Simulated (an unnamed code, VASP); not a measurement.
# Si5Ge3 in two plane-wave programs, part 2 of 2

Aim: how closely do two programs agree when they are given the same cell, functional and k mesh? The cell is generated by rule, not measured, and may not be a known phase. The cell is taken from a series of runs on this material, whose earlier steps may have relaxed, scaled, displaced or heated it; both programs get it as it stands.

VASP 6.6.1 and the unnamed code.

So far: The starting structure; VASP: relaxation of cell and atoms, LDA.

The structure was built from a prototype and need not be the compound's stable phase.

**3. The unnamed code: relaxation of cell and atoms, LDA**

Level of this step: the unnamed code beside VASP: Kohn-Sham DFT, plane waves, LDA (unnamed code).

The unnamed code runs on its PAW soft_1 files.

The same cell, functional (in two slightly different forms) and mesh now go to the unnamed code, which takes its cutoff from its data sets.

Input file input.yaml:

```yaml
crystal:
  lattice:
    - [5.4747528754, -0.0016112598, 0.0]
    - [-0.0016112598, 5.4747528754, 0.0]
    - [0.0, 0.0, 5.4728561521]
  atoms:
    - { symbol: Si, position: [0.502534429, -0.002534429, 0.5024568194] }
    - { symbol: Si, position: [-0.002534429, 0.502534429, 0.5024568194] }
    - { symbol: Si, position: [0.75, 0.75, 0.2548994269] }
    - { symbol: Si, position: [0.75, 0.25, 0.7451595035] }
    - { symbol: Si, position: [0.25, 0.75, 0.7451595035] }
    - { symbol: Ge, position: [-0.0027501088, -0.0027501088, -0.0027900888] }
    - { symbol: Ge, position: [0.5027501088, 0.5027501088, -0.0027900888] }
    - { symbol: Ge, position: [0.25, 0.25, 0.2554481051] }
kpoints:
  mp_grid: { grid: [6, 6, 6] }
hamiltonian:
  xc: lda
  pseudopotentials: { kind: paw, paw: { folder: soft_1 }, xc_functional: pbe }
scf:
  occupations: { method: fixed }
output:
  forces: true
  stress: true
  eigenvalues: true
relax:
  adjacent_minimum: "off"
  f_tol: 0.001
  max_steps: 60
  cell: { stress_tol: 0.01 }
```

Launch:

```bash
dft run input.yaml --threads 4 --pin off --max-ram 16384MiB --backend cpu --events-out ev --progress --plain --runs-dir out
```

Numbers of over 12 decimals in the logs are rounded to 6 here.

Log:

```text
Engine: dft, aarch64-unknown-linux-gnu
Pseudopotentials: kind: paw
Pseudopotential: Si, paw, valence charge 4, recommended cutoff 420 eV (normal), soft_1/Si.paw
Pseudopotential: Ge, paw, valence charge 14, recommended cutoff 420 eV (normal), soft_1/Ge.paw
Functional definition: SPW92
  exchange = slater_x
  correlation = pw_c
Crystal: 8 atoms, lattice volume = 164.037 Å³
Basis set: ecut = 420 eV, 3191 PW (Γ)
Bands: 39, of which v1, the nominal top of the filled ones, is band 31 counted from 1 (30 counted from 0)
Symmetry: 4 space group operations
Space group: Cmm2 (ITA 35), of the structure as read, at distance tolerance 5.5e-5 Å
k-points: 52 of 216 (time reversal used)
Non-local potential: Si, projectors of the file, l = 0: 2, l = 1: 2, l = 2: 1
Non-local potential: Ge, projectors of the file, l = 0: 2, l = 1: 2, l = 2: 3, l = 3: 1
PAW form: soft (Blöchl's): semilocal exchange-correlation on the pseudo side does not see the compensation charge
PAW frozen core: Si, regenerated for the run's functional, and the local potential with it (the file was generated under x = pbe(κ = 0.804, μ = 0.219515), c = pbe(β = 0.066725))
PAW frozen core: Ge, regenerated for the run's functional, and the local potential with it (the file was generated under x = pbe(κ = 0.804, μ = 0.219515), c = pbe(β = 0.066725))
PAW one-centre angular grid: Si, 110 points (default); XC on 64 Gauss nodes
PAW one-centre angular grid: Ge, 590 points (default); XC on 64 Gauss nodes
Initial density: superposition of atomic densities (chi_scale 0.1, normalization cell, long waves kept (reshape's long-wave potential 0.01 eV rms))
Initial wavefunctions: pseudopotential atomic-orbital guess
Functional: x = slater, c = lda
SCF iter   1: F=—  HF=-15691.251266 eV  |F-HF|=—  |Δ(HF+E_count)|=         —  Δρ=4.34e-2  dr2=2.93e0  ethr=3.10e-3  ⟨swp⟩=5.0  Hψ=7529  notcnv=0  defer=246
preconditioner: auto → Resta (q_TF=auto, 2.320 Å⁻¹)  ε∞=4.9  [insulator: Δε(μ)=0.593 eV  Ē_g=8.256 eV  n_scr=32 (ndim 8)  ℏωp=16.4 eV  f_vac=0.000  ε∞_Penn≈4.9]
SCF iter   2: F=—  HF=-15690.675353 eV  |F-HF|=—  |Δ(HF+E_count)|=   5.76e-1  Δρ=2.53e-2  dr2=1.04e0  ethr=3.10e-3  ⟨swp⟩=2.0  Hψ=2562  notcnv=0  defer=297
SCF iter   3: F=—  HF=-15690.378838 eV  |F-HF|=—  |Δ(HF+E_count)|=   2.97e-1  Δρ=2.70e-3  dr2=1.25e-2  ethr=1.68e-3  ⟨swp⟩=2.3  Hψ=2750  notcnv=0  defer=299
SCF iter   4: F=—  HF=-15690.368613 eV  |F-HF|=—  |Δ(HF+E_count)|=   1.02e-2  Δρ=1.75e-3  dr2=5.10e-3  ethr=2.02e-5  ⟨swp⟩=2.9  Hψ=3661  notcnv=0  defer=311
SCF iter   5: F=—  HF=-15690.368718 eV  |F-HF|=—  |Δ(HF+E_count)|=   1.05e-4  Δρ=5.38e-4  dr2=5.88e-4  ethr=8.23e-6  ⟨swp⟩=2.1  Hψ=3588  notcnv=0  defer=310
SCF iter   6: F=—  HF=-15690.368895 eV  |F-HF|=—  |Δ(HF+E_count)|=   1.76e-4  Δρ=7.63e-5  dr2=1.18e-5  ethr=9.49e-7  ⟨swp⟩=2.7  Hψ=3035  notcnv=0  defer=307
SCF iter   7: F=—  HF=-15690.368900 eV  |F-HF|=—  |Δ(HF+E_count)|=   5.90e-6  Δρ=8.60e-6  dr2=9.17e-8  ethr=1.61e-10  ⟨swp⟩=13.2  Hψ=13457  notcnv=0
SCF iter   8: F=-15690.368901 eV  HF=-15690.368901 eV  |F-HF|=4.92e-8  |Δ(HF+E_count)|=   1.18e-7  Δρ=2.79e-6  dr2=1.14e-8  ethr=1.48e-10  ⟨swp⟩=2.0  Hψ=6534  notcnv=0
SCF 1 converged in 8 iterations: F = -15690.368901 eV  dr2 = 1.14e-8
  greatest PAW one-centre occupation: 0.998 electrons in one spin orbital (limit 2), on the Ge atom at site 7 (counted from 0), in its partial waves of l = 2
relax step   1: F+E_penalty+E_count = -15690.36890052 eV  Δ(F+E_penalty+E_count) = +0.000e0 eV  max|allowed force component| = 1.509e-3 eV/Å  Δτ_max = 0.0000 Å  P = +0.003 GPa  Ω = 164.037 Å³  (8 SCF iters, dr2 threshold 1.00e-7 eV, accepted)
[...]
relax step   2: F+E_penalty+E_count = -15690.36890134 eV  Δ(F+E_penalty+E_count) = -8.172e-7 eV  max|allowed force component| = 1.247e-3 eV/Å  Δτ_max = 0.0002 Å  P = +0.000 GPa  Ω = 164.041 Å³  energy of the carried Pulay correction = -4.255e-7 eV  (5 SCF iters, dr2 threshold 7.13e-10 eV, accepted)
[...]
relax step   3: F+E_penalty+E_count = -15690.36890183 eV  Δ(F+E_penalty+E_count) = -4.849e-7 eV  max|allowed force component| = 2.846e-4 eV/Å  Δτ_max = 0.0001 Å  P = +0.000 GPa  Ω = 164.042 Å³  energy of the carried Pulay correction = -4.975e-7 eV  (5 SCF iters, dr2 threshold 9.72e-11 eV, accepted)
[...]
relax step   4: F+E_penalty+E_count = -15690.36890150 eV  Δ(F+E_penalty+E_count) = +3.240e-7 eV  max|allowed force component| = 2.832e-4 eV/Å  Δτ_max = 0.0000 Å  P = +0.000 GPa  Ω = 164.042 Å³  stress off target by 7.71e-4 GPa  SCF on the basis re-selected at this cell (its energy is not comparable with the rows above)  (7 SCF iters)
basis re-selected at this cell: Δ(F+E_penalty+E_count) = +3.240e-7 eV, ΔP = -0.000 GPa vs the last step (what re-selecting the basis moved, of the pressure what is left beyond the Pulay correction that the steps carried, after the strain that the cell walked since its last selection, with what the two solves' SCF thresholds leave and, on support functions, any second-order correction that the steps lacked; it is no m [...]
SCF converged after 7 iterations
Free energy (F): -15690.368902 eV
Harris-Foulkes:  -15690.368902 eV  (|F-HF|=0.00e0)
Internal energy: -15690.368902 eV  (E = F + TS)
E sigma→0 (E₀):  -15690.368902 eV
Fermi energy:    7.190457 eV
--- Per-component energies (eV) ---
  E_band       = -459.616952
  E_kinetic    = 485.714061
  E_local      = -8051.663646  (includes V_loc(G=0)·N_el)
  E_nonlocal   = 783.775805
  E_hartree    = 3830.182375
  E_xc         = -495.406274
  E_vxc        = -438.662734  (∫ρ·V_xc dr)
  E_paw        = -8230.037581  (= ΣΔE_a)
  E_vpaw       = -899.145399  (= ΣTr[D̂ρ^β])
  E_aug_tail   = 0.000255  (compensation charges beyond the density's cutoff)
  E_ewald      = -4019.080531
  E_core_change = 6.146634  (= ΣΔE_core)
  E_smearing   = -0.000000  (= −TS)
  E_closure    = -0.000000  (closes the sum)
  Σ components = -15690.368902   (vs F -15690.368902, Δ=0.00e0)
--- Forces (eV/Å), atoms counted from 1 ---
  atom   1  Si     0.00011873    -0.00011873     0.00021803
  atom   2  Si    -0.00011873     0.00011873     0.00021803
  atom   3  Si    -0.00000000     0.00000000    -0.00004944
  atom   4  Si    -0.00000000     0.00000000    -0.00021468
  atom   5  Si     0.00000000     0.00000000    -0.00021468
  atom   6  Ge     0.00011255     0.00011255     0.00016328
  atom   7  Ge    -0.00011255    -0.00011255     0.00016328
  atom   8  Ge     0.00000000     0.00000000    -0.00028315
  max |Σ_I F_I| component: 6.71e-7 eV/Å
--- Stress (GPa, compression-positive) ---
        0.000146      -0.000625       0.000000
       -0.000625       0.000146       0.000000
        0.000000       0.000000       0.000297
  P = ⅓ Tr σ = 0.0002 GPa (0.002 kbar)
--- Band table (eV; the first three rows and the last of 52) ---
  k-point 0: bands = [... 27 lower, 4.2412, 7.1257, 7.1833, 7.1905, 7.4961, 7.5413, 7.7584, 8.0049, ... 4 higher]
  k-point 1: bands = [... 27 lower, 4.2931, 6.2696, 6.7313, 6.7601, 7.5887, 8.1384, 8.1610, 8.4834, ... 4 higher]
  k-point 2: bands = [... 27 lower, 4.6341, 4.8099, 5.9283, 5.9634, 7.7309, 8.7027, 9.2031, 9.6575, ... 4 higher]
  k-point 51: bands = [... 27 lower, 5.9143, 5.9589, 6.0174, 6.1538, 7.7339, 8.0650, 8.4092, 8.5467, ... 4 higher]
--- Relaxed structure (3 steps of the walk, 3 accepted, 1 SCFs on fresh bases) ---
  F+E_penalty+E_count = -15690.36890150 eV   max|allowed force component| = 2.832e-4 eV/Å   (the final SCF, on the basis selected at the relaxed cell)
  cell:  # Å, volume = 164.0418 Å³
    - [5.474835, -0.00215761, 0]
    - [-0.00215761, 5.474835, 0]
    - [0.0, 0, 5.472837]
  atoms:
    - { symbol: Si, position: [0.502543, -0.00254253, 0.502439] }
    - { symbol: Si, position: [-0.00254253, 0.502543, 0.502439] }
    - { symbol: Si, position: [0.75, 0.75, 0.254920] }
    - { symbol: Si, position: [0.75, 0.250000, 0.745179] }
    - { symbol: Si, position: [0.250000, 0.75, 0.745179] }
    - { symbol: Ge, position: [-0.00274269, -0.00274269, -0.00280639] }
    - { symbol: Ge, position: [0.502743, 0.502743, -0.00280639] }
    - { symbol: Ge, position: [0.25, 0.25, 0.255458] }
```

The job ended after 32 s (4 threads of Arm Neoverse V2, shared host; peak memory 0.58 GiB).

In the SCF lines HF is the Harris–Foulkes energy and dr2 the Hartree energy of the density residual, in eV; the loop may stop once dr2 is under the threshold and the program's other checks hold. Hψ counts applications of the Hamiltonian.

**4. Differences**

Known differences besides the potentials themselves: fixed occupations in the unnamed code, narrow Gaussian smearing in VASP; the cutoff is 420 eV in the unnamed code and 500 eV in VASP; VASP's log shows a relativistic correction to its local exchange, the unnamed code's none; the unnamed code adds a Pulay correction to the stress that steers its cell, VASP none. Total energies have different zeros and are not compared.

Compared:

```csv
quantity,unnamed code,VASP,difference
volume (Å³),164.04,164.08,-0.02 %
"edge a after relaxation, in the typed setting (Å)",5.475,5.475,-0.01 %
"edge c after relaxation, in the typed setting (Å)",5.473,5.473,-0.01 %
```

**5. Summary of results**

```
difference in volume (relaxation of cell and atoms, LDA) : -0.024 %
```

The difference in volume is -0.024 % (relaxation of cell and atoms, LDA), within the 1.2 % picked in this series as the mark of a large difference, as far as the stopping tolerances let one tell. Such differences can come from data sets, numerical settings and the points named under the comparisons, not from the functional's error against experiment.

[Lines on the potential files, build, host, timing and source positions are cut from VASP's logs without a mark.]

[Logs are printed without paths, hosts, clocks, repeated set-up lines and the standing remarks that a program may print on its own settings, such as how far it seeks lower states.]

[Hosts, paths, dates, database ids (printed as entryN), source tags and the programs' standing remarks are cut or masked in the printed files.]

[VASP runs that did not converge can be left out without a line of their own.]
